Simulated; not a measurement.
# AgI (wurtzite type): testing the settings of Wannier runs, part 2 of 2

Which of these Wannier inputs for AgI (wurtzite type) end well? Each is run as it stands.

Plane waves, PAW; the settings change from run to run, as each input shows; no spin-orbit coupling unless a run is so named. Earlier steps stand in the parts before.

### Step 4. Try 3

input.yaml reads:

```yaml
crystal:
  lattice:
    - [4.6508717364, 0.0, 0.0]
    - [-2.3254358682, 4.0277730735, 0.0]
    - [0.0, 0.0, 7.5992966317]
  atoms:
    - { symbol: Ag, position: [0.3333333333, 0.6666666667, 4.8555e-06] }
    - { symbol: Ag, position: [0.6666666667, 0.3333333333, 0.5000048555] }
    - { symbol: I, position: [0.3333333333, 0.6666666667, 0.3749951445] }
    - { symbol: I, position: [0.6666666667, 0.3333333333, 0.8749951445] }
kpoints:
  mp_grid: { grid: [6, 6, 4] }
  band_path:
    path:
      - [[0.0, 0.0, 0.0], [0.5, -1.61796993498e-19, -4.821518789588e-19], [0.3333333333333, 0.3333333333333, -3.214345859702e-19], [0.0, 0.0, 0.0], [-1.188582332449e-35, 1.209370924396e-35, 0.5], [0.5, -1.166706076323e-19, 0.5], [0.3333333333333, 0.3333333333333, 0.5], [-1.188582332449e-35, 1.209370924396e-35, 0.5]]
      - [[0.5, -1.166706076323e-19, 0.5], [0.5, -1.61796993498e-19, -4.821518789588e-19]]
      - [[0.3333333333333, 0.3333333333333, 0.5], [0.3333333333333, 0.3333333333333, -3.214345859702e-19]]
    npoints: 10
hamiltonian:
  xc: r2scan
scf:
  occupations: { method: fixed }
  n_extra_bands: 16
output:
  forces: false
  stress: false
  eigenvalues: true
  wannier:
    kmesh: [6, 6, 2]
    projections: [{ species: Ag, l: d, shell: 4 }, { species: I, l: p, shell: 5 }]
    minimise: true
    write_hr: true
    conv_tol: 1.0e-08
    max_iter: 3000
    disentanglement: { window: [-4.04, 16.82], frozen_window: [-0.04, 8.82] }
  write_density: true
  write_potential: true
  elf: true
  volumetric_format: npy
```

Launch:

```sh
> dft run input.yaml --threads 4 --pin off --max-ram 3686MiB --backend cpu --events-out ev --progress --plain --runs-dir out
```

Output:

```text
Warning: RAYON_NUM_THREADS=4 ignored (pool sized by the plan → 4); use --threads N
scf.n_extra_bands = 16 over 36 filled bands (N_el = 72.0): the run solves 52 bands
Engine: dft, aarch64-unknown-linux-gnu
Pseudopotentials: kind: paw
Pseudopotential: Ag, paw, valence charge 19, recommended cutoff 500 eV (meta_gga), Ag.paw
Pseudopotential: I, paw, valence charge 17, recommended cutoff 500 eV (meta_gga), I.paw
Functional definition: r2SCAN
  parameter k0 = 0.174
  parameter k1 = 0.065
  parameter a1 = 4.9479
  exchange = r2scan_x(k0 = k0, k1 = k1, a1 = a1)
  correlation = r2scan_c
Crystal: 4 atoms, lattice volume = 142.355 Å³
Basis set: ecut = 500 eV, 3657 PW (Γ), exchange–correlation on 144×144×240 points (64 copies of the dense FFT grid, shifted against one another)
Bands: 52, of which v1, the nominal top of the filled ones, is band 36 counted from 1 (35 counted from 0)
Symmetry: 12 space group operations
Space group: P63mc (ITA 186), of the structure as read, at distance tolerance 5.2e-5 Å
k-points: 21 of 144 (time reversal used)
Non-local potential: Ag, projectors of the file, l = 0: 3, l = 1: 2, l = 2: 2, l = 3: 1
Non-local potential: I, projectors of the file, l = 0: 2, l = 1: 2, l = 2: 2, l = 3: 2
PAW form: soft (Blöchl's): semilocal exchange-correlation on the pseudo side does not see the compensation charge
PAW frozen core: Ag, regenerated for the run's functional (the file was generated under x = pbe(κ = 0.804, μ = 0.2195149727645171), c = pbe(β = 0.06672455060314922))
PAW frozen core: I, regenerated for the run's functional (the file was generated under x = pbe(κ = 0.804, μ = 0.2195149727645171), c = pbe(β = 0.06672455060314922))
PAW one-centre angular grid: Ag, 590 points (default); XC on 160 Gauss nodes
PAW one-centre angular grid: I, 590 points (default); XC on 160 Gauss nodes
Initial density: superposition of atomic densities (neutral atoms: chi_scale 0, normalization atom), corrected by the library's trained network
Initial wavefunctions: pseudopotential atomic-orbital guess
Functional: x = r2scan, c = r2scan; τ floored in thin density (d = 2e-4 eV/Å³)
SCF iter   1: F=—  HF=-30265.170909 eV  |F-HF|=—  |Δ(HF+E_count)|=         —  Δρ=6.04e-3  dr2=4.75e-2  dr2_τ=6.80e-3  ethr=1.77e-3  ⟨swp⟩=5.2  Hψ=3658  notcnv=0  defer=292
preconditioner: auto → Resta (q_TF=auto, 2.435 Å⁻¹)  ε∞=3.1  [insulator: Δε(μ)=1.873 eV  Ē_g=12.835 eV  n_scr=34 (ndim 8)  ℏωp=18.7 eV  f_vac=0.233  ε∞_Penn≈3.1]
SCF iter   2: F=—  HF=-30265.166971 eV  |F-HF|=—  |Δ(HF+E_count)|=   3.94e-3  Δρ=2.67e-3  dr2=3.51e-3  dr2_τ=1.38e-3  ethr=6.60e-5  ⟨swp⟩=3.0  Hψ=1675  notcnv=0  defer=293
SCF iter   3: F=—  HF=-30265.168175 eV  |F-HF|=—  |Δ(HF+E_count)|=   1.20e-3  Δρ=1.24e-3  dr2=1.07e-3  dr2_τ=8.77e-5  ethr=4.87e-6  ⟨swp⟩=2.8  Hψ=1537  notcnv=0  defer=293
SCF iter   4: F=—  HF=-30265.168744 eV  |F-HF|=—  |Δ(HF+E_count)|=   5.69e-4  Δρ=1.67e-4  dr2=5.74e-5  dr2_τ=3.14e-6  ethr=1.48e-6  ⟨swp⟩=2.0  Hψ=1321  notcnv=0  defer=293
SCF iter   5: F=—  HF=-30265.168740 eV  |F-HF|=—  |Δ(HF+E_count)|=   4.51e-6  Δρ=4.64e-5  dr2=3.77e-6  dr2_τ=7.76e-8  ethr=7.97e-8  ⟨swp⟩=2.0  Hψ=1278  notcnv=0  defer=284
SCF iter   6: F=—  HF=-30265.168742 eV  |F-HF|=—  |Δ(HF+E_count)|=   2.75e-6  Δρ=7.39e-6  dr2=1.20e-7  dr2_τ=2.55e-9  ethr=5.23e-9  ⟨swp⟩=2.0  Hψ=1278  notcnv=0  defer=288
SCF iter   7: F=-30265.168743 eV  HF=-30265.168743 eV  |F-HF|=3.90e-9  |Δ(HF+E_count)|=   1.52e-7  Δρ=2.69e-6  dr2=1.01e-8  dr2_τ=6.45e-10  ethr=1.39e-10  ⟨swp⟩=14.1  Hψ=6384  notcnv=0
SCF 1 converged in 7 iterations: F = -30265.168743 eV  dr2 = 1.01e-8
NSCF: frozen V_eff on 93 k-points
NSCF: frozen V_eff on 17 k-points
the Wannier pass solved 17 of the 72 points of its mesh, and has the states at the others by symmetry: states obtained by the crystal's operations at points that were solved too leave a residual of 7.62e-13 eV (read by the count's bands and the next), within 6.67e-6 eV
NSCF: frozen V_eff on 17 k-points
the Wannier pass solved 17 of the 72 points of its mesh, and has the states at the others by symmetry: states obtained by the crystal's operations at points that were solved too leave a residual of 5.35e-13 eV (read by the count's bands and the next), within 6.67e-6 eV
SCF converged after 7 iterations
Free energy (F): -30265.168743 eV
Harris-Foulkes:  -30265.168743 eV  (|F-HF|=3.90e-9)
Internal energy: -30265.168743 eV  (E = F + TS)
E sigma→0 (E₀):  -30265.168743 eV
Fermi energy:    5.961369 eV
--- Per-component energies (eV) ---
  E_band       = -1658.571049
  E_kinetic    = 1433.417166
  E_local      = -11218.279227  (includes V_loc(G=0)·N_el)
  E_nonlocal   = -11.970963
  E_hartree    = 5301.809960
  E_xc         = -594.551081
  E_vxc        = -799.581466  (∫ρ·V_xc dr)
  E_paw        = -17528.770430  (= ΣΔE_a)
  E_vpaw       = -1719.859605  (= ΣTr[D̂ρ^β])
  E_aug_tail   = 0.000057  (compensation charges beyond the density's cutoff)
  E_vtau       = 54.072646  (kinetic-family band-sum trace: ∫τ·v_τ [+ j·A + Jᵃ·Aᵃ] dr)
  E_ewald      = -7645.951709
  E_core_change = -0.872515  (= ΣΔE_core)
  E_smearing   = -0.000000  (= −TS)
  E_closure    = 0.000000  (closes the sum)
  Σ components = -30265.168743   (vs F -30265.168743, Δ=0.00e0)
--- Band table (eV; the first three rows and the last of 21) ---
  k-point 0: bands = ["-86.8636", "-86.8636", "-49.5277", "-49.5276", "-49.5276", "-49.5276", "-49.5276", "-49.5276", "-39.6078", "-39.6076", "-39.6067", "-39.6067", "-39.6066", "-39.6066", "-39.6023", "-39.6023", "-39.6022", "-39.6022", "-7.0030", "-6.7277", "1.8783", "1.8794", "1.8794", "2.0077", "2.0228", "2.0228", "2.9652", "2.9652", "3.0498", "3.0498", "3.1429", "5.2879", "5.2879", "5.8989", "5.9614", "5.9614", "7.8227", "9.0920", "12.3025", "12.3025", "12.4719", "13.2024", "13.2024", "13.5930", "15.0891", "15.1163", "15.1163", "16.0534", "16.4740", "16.4740", "16.5174", "18.9286"]
  k-point 1: bands = ["-86.8636", "-86.8636", "-49.5277", "-49.5276", "-49.5276", "-49.5276", "-49.5276", "-49.5276", "-39.6078", "-39.6077", "-39.6067", "-39.6067", "-39.6066", "-39.6066", "-39.6023", "-39.6023", "-39.6022", "-39.6022", "-6.9641", "-6.7695", "1.8502", "1.8959", "1.8959", "1.9020", "1.9966", "1.9966", "2.9809", "2.9809", "3.0413", "3.0413", "3.5352", "5.3225", "5.3829", "5.3829", "5.8586", "5.8586", "8.4228", "9.1427", "12.0589", "12.3579", "12.3579", "12.9555", "12.9662", "12.9662", "15.1443", "15.5279", "15.5279", "16.3566", "16.9844", "16.9844", "17.2876", "18.3406"]
  k-point 2: bands = ["-86.8636", "-86.8636", "-49.5276", "-49.5276", "-49.5276", "-49.5276", "-49.5276", "-49.5276", "-39.6077", "-39.6077", "-39.6066", "-39.6066", "-39.6066", "-39.6066", "-39.6022", "-39.6022", "-39.6022", "-39.6022", "-6.8683", "-6.8683", "1.8246", "1.8246", "1.9414", "1.9414", "1.9414", "1.9414", "3.0145", "3.0145", "3.0145", "3.0145", "4.3744", "4.3744", "5.6169", "5.6169", "5.6169", "5.6169", "9.0885", "9.0885", "12.0265", "12.0265", "12.5836", "12.5836", "12.5836", "12.5836", "15.6208", "15.6208", "16.5973", "16.5973", "16.5973", "16.5973", "18.5398", "18.5398"]
  k-point 20: bands = ["-86.8636", "-86.8636", "-49.5277", "-49.5277", "-49.5277", "-49.5277", "-49.5276", "-49.5276", "-39.6077", "-39.6077", "-39.6068", "-39.6068", "-39.6067", "-39.6067", "-39.6022", "-39.6022", "-39.6022", "-39.6022", "-6.6596", "-6.6596", "1.9196", "1.9196", "2.0496", "2.0496", "2.3095", "2.3095", "2.9565", "2.9565", "3.1920", "3.1920", "3.3004", "3.3004", "4.1299", "4.1299", "4.8900", "4.8900", "10.3740", "10.3740", "11.9778", "11.9778", "12.3233", "12.3233", "14.5953", "14.5953", "14.9619", "14.9619", "17.4124", "17.4124", "18.8640", "18.8640", "20.0519", "20.0519"]
WARN: one of the run's output files is refused, and neither it nor the files that depend on it are written in full: <dir> frozen window holds 17 > num_wann = 16 bands at ik = 0 (ik counts from 0, the k-points of the .win, .mmn and .eig files from 1)
Error: frozen window holds 17 > num_wann = 16 bands at ik = 0 (ik counts from 0, the k-points of the .win, .mmn and .eig files from 1)
```

Wall time 34 s (4 threads of Arm Neoverse V1, shared host); peak memory 1 GiB.

Diagnosis: The run stopped with an error. The frozen window holds more states than there are functions. Fix: project on all shells that make up the frozen bands, or narrow the frozen window.

### Step 5. Try 4

Changes to input.yaml since step 4:

```diff
@@ -19,6 +19,6 @@
 hamiltonian:
-  xc: r2scan
+  xc: pbe
 scf:
   occupations: { method: fixed }
-  n_extra_bands: 16
+  n_extra_bands: 6
 output:
@@ -29,3 +29,3 @@
     kmesh: [6, 6, 2]
-    projections: [{ species: Ag, l: d, shell: 4 }, { species: I, l: p, shell: 5 }]
+    projections: [{ species: Si, l: p }]
     minimise: true
@@ -33,7 +33,3 @@
     conv_tol: 1.0e-08
-    max_iter: 3000
-    disentanglement: { window: [-4.04, 16.82], frozen_window: [-0.04, 8.82] }
-  write_density: true
-  write_potential: true
-  elf: true
-  volumetric_format: npy
+    max_iter: 1000
+    disentanglement: { window: [-19.75, 23.61], frozen_window: [-1.75, 9.11] }
```

Launch:

```sh
> dft run input.yaml --threads 4 --pin off --max-ram 3686MiB --backend cpu --events-out ev --progress --plain --runs-dir out
```

Output:

```text
Error: inconsistent input (output.wannier.projections[].species, crystal.atoms): output.wannier: Si is not a species of this cell
```

Run time: 0.06 s. Hardware: 4 threads of Arm Neoverse V1, shared host; peak memory 0.077 GiB.

**Diagnosis.** Refused before any calculation. The projections name an element that isn't in the cell. Fix: name an element of the cell.

### Step 6. Try 5

Changes to input.yaml since step 5:

```diff
@@ -22,3 +22,3 @@
   occupations: { method: fixed }
-  n_extra_bands: 6
+  n_extra_bands: 16
 output:
@@ -29,3 +29,3 @@
     kmesh: [6, 6, 2]
-    projections: [{ species: Si, l: p }]
+    projections: [{ species: Ag, l: d, shell: 4 }, { species: I, l: p, shell: 5 }]
     minimise: true
@@ -34,2 +34,2 @@
     max_iter: 1000
-    disentanglement: { window: [-19.75, 23.61], frozen_window: [-1.75, 9.11] }
+    disentanglement: { window: [-3.75, 16.61], frozen_window: [0.25, 8.61] }
```

Launch:

```sh
> dft run input.yaml --threads 4 --pin off --max-ram 3686MiB --backend cpu --events-out ev --progress --plain --runs-dir out
```

Output:

```text
Warning: RAYON_NUM_THREADS=4 ignored (pool sized by the plan → 4); use --threads N
scf.n_extra_bands = 16 over 36 filled bands (N_el = 72.0): the run solves 52 bands
Engine: dft, aarch64-unknown-linux-gnu
Pseudopotentials: kind: paw
Pseudopotential: Ag, paw, valence charge 19, recommended cutoff 420 eV (normal), Ag.paw
Pseudopotential: I, paw, valence charge 17, recommended cutoff 420 eV (normal), I.paw
Functional definition: PBE
  parameter kappa = 0.804
  parameter beta = 0.06672455060314922
  exchange = pbe_x(kappa = kappa, mu = beta*pi^2/3)
  correlation = pbe_c(beta = beta)
Crystal: 4 atoms, lattice volume = 142.355 Å³
Basis set: ecut = 420 eV, 2779 PW (Γ)
Bands: 52, of which v1, the nominal top of the filled ones, is band 36 counted from 1 (35 counted from 0)
Symmetry: 12 space group operations
Space group: P63mc (ITA 186), of the structure as read, at distance tolerance 5.2e-5 Å
k-points: 21 of 144 (time reversal used)
Non-local potential: Ag, projectors of the file, l = 0: 3, l = 1: 2, l = 2: 2, l = 3: 1
Non-local potential: I, projectors of the file, l = 0: 2, l = 1: 2, l = 2: 2, l = 3: 2
PAW form: soft (Blöchl's): semilocal exchange-correlation on the pseudo side does not see the compensation charge
PAW one-centre angular grid: Ag, 590 points (default); XC on 64 Gauss nodes
PAW one-centre angular grid: I, 590 points (default); XC on 64 Gauss nodes
Initial density: superposition of atomic densities (neutral atoms: chi_scale 0, normalization atom), corrected by the library's trained network
Initial wavefunctions: pseudopotential atomic-orbital guess
Functional: x = pbe(κ = 0.804, μ = 0.2195149727645171), c = pbe(β = 0.06672455060314922)
SCF iter   1: F=—  HF=-30208.003534 eV  |F-HF|=—  |Δ(HF+E_count)|=         —  Δρ=9.13e-4  dr2=2.10e-3  ethr=1.77e-3  ⟨swp⟩=5.2  Hψ=3670  notcnv=0  defer=286
preconditioner: auto → Resta (q_TF=auto, 2.435 Å⁻¹)  ε∞=3.4  [insulator: Δε(μ)=1.361 eV  Ē_g=12.165 eV  n_scr=34 (ndim 8)  ℏωp=18.7 eV  f_vac=0.231  ε∞_Penn≈3.4]
SCF iter   2: F=—  HF=-30208.004034 eV  |F-HF|=—  |Δ(HF+E_count)|=   5.01e-4  Δρ=6.11e-4  dr2=8.11e-4  ethr=2.92e-6  ⟨swp⟩=2.9  Hψ=1821  notcnv=0  defer=294
SCF iter   3: F=—  HF=-30208.004144 eV  |F-HF|=—  |Δ(HF+E_count)|=   1.09e-4  Δρ=4.69e-4  dr2=2.51e-4  ethr=1.13e-6  ⟨swp⟩=2.0  Hψ=1658  notcnv=0  defer=294
SCF iter   4: F=—  HF=-30208.004110 eV  |F-HF|=—  |Δ(HF+E_count)|=   3.40e-5  Δρ=1.21e-4  dr2=1.92e-5  ethr=3.49e-7  ⟨swp⟩=2.0  Hψ=1332  notcnv=0  defer=293
SCF iter   5: F=—  HF=-30208.004148 eV  |F-HF|=—  |Δ(HF+E_count)|=   3.81e-5  Δρ=3.54e-5  dr2=2.87e-6  ethr=2.66e-8  ⟨swp⟩=2.0  Hψ=1252  notcnv=0  defer=283
SCF iter   6: F=—  HF=-30208.004154 eV  |F-HF|=—  |Δ(HF+E_count)|=   5.89e-6  Δρ=9.31e-6  dr2=1.63e-7  ethr=3.98e-9  ⟨swp⟩=2.0  Hψ=1280  notcnv=0  defer=290
SCF iter   7: F=-30208.004154 eV  HF=-30208.004154 eV  |F-HF|=1.69e-8  |Δ(HF+E_count)|=   3.17e-7  Δρ=6.00e-6  dr2=5.92e-8  ethr=1.39e-10  ⟨swp⟩=14.8  Hψ=6266  notcnv=0
SCF 1 converged in 7 iterations: F = -30208.004154 eV  dr2 = 5.92e-8
NSCF: frozen V_eff on 93 k-points
NSCF: frozen V_eff on 17 k-points
the Wannier pass solved 17 of the 72 points of its mesh, and has the states at the others by symmetry: states obtained by the crystal's operations at points that were solved too leave a residual of 3.77e-13 eV (read by the count's bands and the next), within 6.67e-6 eV
NSCF: frozen V_eff on 17 k-points
the Wannier pass solved 17 of the 72 points of its mesh, and has the states at the others by symmetry: states obtained by the crystal's operations at points that were solved too leave a residual of 7.49e-13 eV (read by the count's bands and the next), within 6.67e-6 eV
SCF converged after 7 iterations
Free energy (F): -30208.004154 eV
Harris-Foulkes:  -30208.004154 eV  (|F-HF|=1.69e-8)
Internal energy: -30208.004154 eV  (E = F + TS)
E sigma→0 (E₀):  -30208.004154 eV
Fermi energy:    6.247764 eV
--- Per-component energies (eV) ---
  E_band       = -1588.873497
  E_kinetic    = 1433.088919
  E_local      = -11210.139820  (includes V_loc(G=0)·N_el)
  E_nonlocal   = -15.983866
  E_hartree    = 5295.800102
  E_xc         = -622.579876
  E_vxc        = -722.475780  (∫ρ·V_xc dr)
  E_paw        = -17442.238476  (= ΣΔE_a)
  E_vpaw       = -1664.988591  (= ΣTr[D̂ρ^β])
  E_aug_tail   = 0.000573  (compensation charges beyond the density's cutoff)
  E_ewald      = -7645.951709
  E_smearing   = -0.000000  (= −TS)
  E_closure    = 0.000000  (closes the sum)
  Σ components = -30208.004154   (vs F -30208.004154, Δ=0.00e0)
--- Band table (eV; the first three rows and the last of 21) ---
  k-point 0: bands = ["-84.1562", "-84.1562", "-47.6736", "-47.6735", "-47.6735", "-47.6735", "-47.6735", "-47.6735", "-38.4403", "-38.4401", "-38.4392", "-38.4392", "-38.4392", "-38.4392", "-38.4368", "-38.4368", "-38.4367", "-38.4367", "-6.3547", "-6.0913", "2.2717", "2.2735", "2.2735", "2.3529", "2.4071", "2.4071", "3.2997", "3.2997", "3.3856", "3.3856", "3.4743", "5.5834", "5.5834", "6.1868", "6.2478", "6.2478", "7.6148", "8.9022", "12.0711", "12.0711", "12.2350", "12.9516", "12.9516", "13.5149", "14.9726", "14.9726", "15.0327", "15.8710", "16.3170", "16.3170", "16.3375", "18.6082"]
  k-point 1: bands = ["-84.1562", "-84.1562", "-47.6736", "-47.6735", "-47.6735", "-47.6735", "-47.6735", "-47.6735", "-38.4403", "-38.4402", "-38.4392", "-38.4392", "-38.4392", "-38.4392", "-38.4368", "-38.4368", "-38.4367", "-38.4367", "-6.3175", "-6.1313", "2.2392", "2.2614", "2.2886", "2.2886", "2.3824", "2.3824", "3.3157", "3.3157", "3.3770", "3.3770", "3.8439", "5.5713", "5.6763", "5.6763", "6.1455", "6.1455", "8.2494", "8.9472", "11.8682", "12.1365", "12.1365", "12.7351", "12.7351", "12.8547", "15.0960", "15.3559", "15.3559", "16.1816", "16.7898", "16.7898", "17.0238", "18.0198"]
  k-point 2: bands = ["-84.1562", "-84.1562", "-47.6736", "-47.6736", "-47.6735", "-47.6735", "-47.6735", "-47.6735", "-38.4402", "-38.4402", "-38.4392", "-38.4392", "-38.4392", "-38.4392", "-38.4367", "-38.4367", "-38.4367", "-38.4367", "-6.2258", "-6.2258", "2.2016", "2.2016", "2.3308", "2.3308", "2.3308", "2.3308", "3.3499", "3.3499", "3.3499", "3.3499", "4.6448", "4.6448", "5.9063", "5.9063", "5.9063", "5.9063", "8.8919", "8.8919", "11.8977", "11.8977", "12.3693", "12.3693", "12.3693", "12.3693", "15.5310", "15.5310", "16.3658", "16.3658", "16.3658", "16.3658", "18.2558", "18.2558"]
  k-point 20: bands = ["-84.1562", "-84.1562", "-47.6736", "-47.6736", "-47.6736", "-47.6736", "-47.6735", "-47.6735", "-38.4402", "-38.4402", "-38.4394", "-38.4394", "-38.4393", "-38.4393", "-38.4367", "-38.4367", "-38.4367", "-38.4367", "-6.0264", "-6.0264", "2.2708", "2.2708", "2.4331", "2.4331", "2.6698", "2.6698", "3.2926", "3.2926", "3.5128", "3.5128", "3.6259", "3.6259", "4.4466", "4.4466", "5.1946", "5.1946", "10.1740", "10.1740", "11.9983", "11.9983", "12.1423", "12.1423", "14.4859", "14.4859", "14.5841", "14.5841", "17.1257", "17.1257", "18.4710", "18.4710", "19.6117", "19.6117"]
WARN: one of the run's output files is refused, and neither it nor the files that depend on it are written in full: <dir> frozen window holds 17 > num_wann = 16 bands at ik = 0 (ik counts from 0, the k-points of the .win, .mmn and .eig files from 1)
Error: frozen window holds 17 > num_wann = 16 bands at ik = 0 (ik counts from 0, the k-points of the .win, .mmn and .eig files from 1)
```

Wall time 26 s (4 threads of Arm Neoverse V1, shared host); peak memory 0.65 GiB.

**Diagnosis.** The run stopped with an error. The frozen window holds more states than there are functions. Fix: project on all shells that make up the frozen bands, or narrow the frozen window.

### Step 7. How the runs ended

The summary covers parts 1 to 2.

| try | settings | ended | fault | time |
| --- | --- | --- | --- | --- |
| 1 | PBE, 16 functions, 6×6×2, window -19.75 to 23.61 eV, frozen -1.75 to 9.11 eV | stopped by an error | the frozen window holds more states than there are functions | 33 s |
| 2 | PBE, 16 functions, 6×6×2, window -3.75 to 16.61 eV, frozen 0.25 to 8.61 eV | stopped by an error | the frozen window holds more states than there are functions | 24 s |
| 3 | r2SCAN, 16 functions, 6×6×2, window -4.04 to 16.82 eV, frozen -0.04 to 8.82 eV | stopped by an error | the frozen window holds more states than there are functions | 34 s |
| 4 | PBE, 0 functions, 6×6×2, window -19.75 to 23.61 eV, frozen -1.75 to 9.11 eV | refused | the projections name an element that isn't in the cell | 0.06 s |
| 5 | PBE, 16 functions, 6×6×2, window -3.75 to 16.61 eV, frozen 0.25 to 8.61 eV | stopped by an error | the frozen window holds more states than there are functions | 26 s |

In words: 4 stopped by an error, 1 refused. No run passed without a fault or warning, so no result is quoted.
